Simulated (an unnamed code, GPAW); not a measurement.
## A script for GeBrF (PBE in single-zeta orbitals)

These are simulated results from GPAW 26.7.0, not measurements. The cell was built from a prototype and was relaxed with r2SCAN in plane waves (unnamed code). It may be hypothetical. It is a single sheet, repeated along a and b, with vacuum along c. All runs are without spin polarisation.

In-plane lattice: a = 3.639 Å, b = 3.639 Å, γ = 120.0°; thickness between the outer nuclei 2.93 Å. Ge has 3 F at 2.35 Å and 3 Br at 2.81 Å; F has 3 Ge at 2.35 Å and 1 Br at 2.93 Å; Br has 3 Ge at 2.81 Å and 1 F at 2.93 Å.

The basis is minimal: single zeta, one radial function for each shell that the log's basis lists. It describes the filled bands fairly and the empty ones poorly.

run.py reads:

```python
import json
from ase import Atoms
from gpaw import GPAW, PW, FermiDirac

atoms = Atoms(['Ge', 'F', 'Br'],
              cell=[[3.639174, -0.0, -0.0], [-1.819587, 3.151617, -0.0], [-0.0, -0.0, 28.984073]],
              scaled_positions=[[0.333333, 0.666667, 0.319923], [0.666667, 0.333333, 0.356313], [0.666667, 0.333333, 0.25531]],
              pbc=True)
calc = GPAW(mode='lcao', basis='sz(dzp)', h=0.2, xc='PBE', kpts={'size': (6, 6, 1), 'gamma': True},
            occupations=FermiDirac(0.02), maxiter=100, legacy_gpaw=True, txt='gpaw.txt')
atoms.calc = calc
res = {'energy': atoms.get_potential_energy(force_consistent=True)}
res['electrons'] = calc.get_number_of_electrons()
res['k'] = calc.get_ibz_k_points().tolist()
res['levels'] = [calc.get_eigenvalues(kpt=i).tolist() for i in range(len(res['k']))]
points = [[0.0, 0.0, 0.0], [0.5, 0.0, 0.0], [0.333333, 0.333333, 0.0], [0.0, 0.5, 0.0], [0.083333, 0.333333, 0.0]]
bands = calc.fixed_density(kpts=points, symmetry='off', txt='bands.txt')
res['points'] = [bands.get_eigenvalues(kpt=i).tolist() for i in range(len(points))]
json.dump(res, open('results.json', 'w'))
print('free energy (eV):', round(res['energy'], 5))
```

Command: `python run.py`.

The log gpaw.txt, trimmed of paths, versions and times, then the last line on the terminal. An iter line gives the energy in eV and the logarithms of the changes of orbitals (plane waves alone) and density (c: converged):

```
___ ___ ___ _ _ _
 |   |   |_  | | | |

 | | | | | . | | | |

 |__ |  _|___|_____|  26.7.0
 |___|_|

Input parameters:
  basis: sz(dzp)
  h: 0.2
  kpts: {gamma: True,
         size: (6, 6, 1)}
  maxiter: 100
  mode: lcao
  occupations: {fixmagmom: False,
                name: fermi-dirac,
                width: 0.02}
  xc: PBE

System changes: positions, numbers, cell, pbc, initial_charges, initial_magmoms

Initialize ...

species:
  Ge:
    name:    Germanium
    Z:       32.0
    valence: 4
    core:    28
    charge:  0.0  # [|e|]
    compensation charges:
      type: gauss
      rc: 0.32  # [Å]
      lmax: 2
    cutoffs:
      filter: 1.77  # [Å]
      core: 3.42  # [Å]
    projectors
    | kind |    occ | energy [eV] | rcut [Å] |

    |------|--------|-------------|----------|

    |   4s |  2.000 |     -11.726 |    1.005 |

    |   4p |  2.000 |      -3.896 |    1.005 |

    |    s |        |      15.485 |    1.005 |

    |    p |        |      23.315 |    1.005 |

    |    d |        |       0.000 |    1.005 |

    LCAO basis set for Ge:
      Name: sz(dzp)
      Number of radial functions: 2
      Number of spherical harmonics: 4
        l=0, rc=6.6406 Bohr: 4s-sz confined orbital
        l=1, rc=8.9688 Bohr: 4p-sz confined orbital
      Number of RI-basis functions 0

  F:
    name:    Fluorine
    Z:       9.0
    valence: 7
    core:    2
    charge:  0.0  # [|e|]
    compensation charges:
      type: gauss
      rc: 0.20  # [Å]
      lmax: 2
    cutoffs:
      filter: 1.14  # [Å]
      core: 0.74  # [Å]
    projectors
    | kind |    occ | energy [eV] | rcut [Å] |

    |------|--------|-------------|----------|

    |   2s |  2.000 |     -29.898 |    0.635 |

    |   2p |  5.000 |     -11.110 |    0.635 |

    |    s |        |      -2.687 |    0.635 |

    |    p |        |      16.102 |    0.635 |

    |    d |        |       0.000 |    0.635 |

    LCAO basis set for F:
      Name: sz(dzp)
      Number of radial functions: 2
      Number of spherical harmonics: 4
        l=0, rc=3.8594 Bohr: 2s-sz confined orbital
        l=1, rc=4.8750 Bohr: 2p-sz confined orbital
      Number of RI-basis functions 0

  Br:
    name:    Bromine
    Z:       35.0
    valence: 7
    core:    28
    charge:  0.0  # [|e|]
    compensation charges:
      type: gauss
      rc: 0.35  # [Å]
      lmax: 2
    cutoffs:
      filter: 1.98  # [Å]
      core: 2.38  # [Å]
    projectors
    | kind |    occ | energy [eV] | rcut [Å] |

    |------|--------|-------------|----------|

    |   4s |  2.000 |     -20.121 |    1.111 |

    |   4p |  5.000 |      -7.861 |    1.111 |

    |    s |        |       7.091 |    1.111 |

    |    p |        |      19.351 |    1.111 |

    |    d |        |       0.000 |    1.111 |

    LCAO basis set for Br:
      Name: sz(dzp)
      Number of radial functions: 2
      Number of spherical harmonics: 4
        l=0, rc=5.3594 Bohr: 4s-sz confined orbital
        l=1, rc=6.8125 Bohr: 4p-sz confined orbital
      Number of RI-basis functions 0

Reference energy: -130713.966367  # eV

Spin-paired calculation

Convergence criteria:
 Maximum [total energy] change in last 3 cyles: 0.0005 eV / valence electron
 Maximum integral of absolute [dens]ity change: 0.0001 electrons / valence electron
 Maximum integral of absolute [eigenst]ate change: 4e-08 eV^2 / valence electron
 Maximum number of scf [iter]ations: 100
 (Square brackets indicate name in SCF output, whereas a 'c' in
 the SCF output indicates the quantity has converged.)

Symmetries present (total): 1

  ( 1  0  0)
  ( 0  1  0)
  ( 0  0  1)

36 k-points: 6 x 6 x 1 Monkhorst-Pack grid + [1/12,1/12,0.000000]
20 k-points in the irreducible part of the Brillouin zone
       k-points in crystal coordinates                weights
   0:     0.00000000    0.00000000    0.00000000          1/36
   1:     0.00000000    0.16666667    0.00000000          2/36
   2:     0.00000000    0.33333333    0.00000000          2/36
   3:     0.00000000    0.50000000    0.00000000          1/36
   4:     0.16666667   -0.33333333    0.00000000          2/36
   5:     0.16666667   -0.16666667    0.00000000          2/36
   6:     0.16666667    0.00000000    0.00000000          2/36
   7:     0.16666667    0.16666667    0.00000000          2/36
   8:     0.16666667    0.33333333    0.00000000          2/36
   9:     0.16666667    0.50000000    0.00000000          2/36
          ...
  19:     0.50000000    0.50000000    0.00000000          1/36

Wave functions: LCAO
  Diagonalizer: Serial LAPACK
  Atomic Correction: dense with blas
  Data-type: complex

Occupation numbers: Fermi-Dirac:
  width: 0.0200  # eV

Eigensolver
   LCAO using direct dense diagonalizer

Densities:
  Coarse grid: 16*16*144 grid
  Fine grid: 32*32*288 grid
  Total Charge: 0.000000

Density mixing:
  Method: separate
  Backend: msr1
  Linear mixing parameter: 0.05
  old densities: 10
  Width of damping distribution: 1.1
  Damping of long wavelength oscillations: 20

Hamiltonian:
  XC and Coulomb potentials evaluated on a 32*32*288 grid
  Using the PBE Exchange-Correlation functional
  Interpolation: tri-quintic (5. degree polynomial)
  Poisson solver: FastPoissonSolver using
    Stencil: 8*3+1=25 point O(h^6) finite-difference Laplacian
    FFT axes: [np.int64(0), np.int64(1), np.int64(2)]
    FST axes: []

XC parameters: PBE with 2 nearest neighbor stencil

Total number of cores used: 1

Number of atoms: 3
Number of atomic orbitals: 12
Number of bands in calculation: 12
Number of valence electrons: 18
Bands to converge: occupied
Positions:
   0 Ge    -0.000002    2.101079    9.272672    ( 0.0000,  0.0000,  0.0000)
   1 F      1.819589    1.050538   10.327402    ( 0.0000,  0.0000,  0.0000)
   2 Br     1.819589    1.050538    7.399924    ( 0.0000,  0.0000,  0.0000)

Unit cell:
           periodic     x           y           z      points  spacing
  1. axis:    yes    3.639174   -0.000000   -0.000000    16     0.1970
  2. axis:    yes   -1.819587    3.151617   -0.000000    16     0.1970
  3. axis:    yes   -0.000000   -0.000000   28.984073   144     0.2013

  Lengths:   3.639174   3.639174  28.984073
  Angles:   90.000000  90.000000 120.000001

Effective grid spacing dv^(1/3) = 0.2081

iter:   1   -10.354709        c
iter:   2    -9.931644        c -1.07
iter:   3    -8.631280        c -1.11
iter:   4    -8.565103        c -1.64
iter:   5    -8.628215        c -1.98
iter:   6    -8.552858        c -1.90
iter:   7    -8.548698        c -2.33
iter:   8    -8.547929c       c -2.71
iter:   9    -8.547732c       c -3.04
iter:  10    -8.547728c       c -3.88
iter:  11    -8.547728c       c -4.60c

Converged after 11 iterations.

Energy contributions relative to reference atoms: (reference = -130713.966367)

Kinetic:        +53.074102
Potential:      -48.090140
External:        +0.000000
XC:             -14.111705
Entropy (-ST):   -0.000000
Local:           +0.580016
SIC:             +0.000000
--------------------------
Free energy:     -8.547728
Extrapolated:    -8.547728

Showing only first 2 kpts
 Kpt  Band  Eigenvalues  Occupancy
  0     7     -4.87134    2.00000
  0     8     -4.87036    2.00000
  0     9     -1.70231    0.00000
  0    10     -0.05810    0.00000

  1     7     -5.33532    2.00000
  1     8     -5.10994    2.00000
  1     9     -1.34853    0.00000
  1    10     -0.47050    0.00000

Fermi level: -2.50915

Gap: 3.071 eV
Transition (v -> c):
  (s=0, k=0, n=8, [0.00, 0.00, 0.00]) -> (s=0, k=3, n=9, [0.00, 0.50, 0.00])
Direct/indirect transitions are different
Direct gap: 3.168 eV
Transition at: (s=0, k=0, n=8, [0.00, 0.00, 0.00])

free energy (eV): -8.54773
```

The gap in the log is over the mesh alone; results.json adds the listed points. PBE in single-zeta orbitals gives a gap of 3.07 eV. On the same cell, plane-wave PBE (unnamed code, 12×12×1 k points and the special points) gives a gap of 2.92 eV and r2SCAN a gap of 3.23 eV; on shared hosts these took about 16 and 39 core-seconds on the 3-atom cell. Semilocal gaps usually lie below measured ones.

The runs are scalar-relativistic, without spin-orbit coupling.
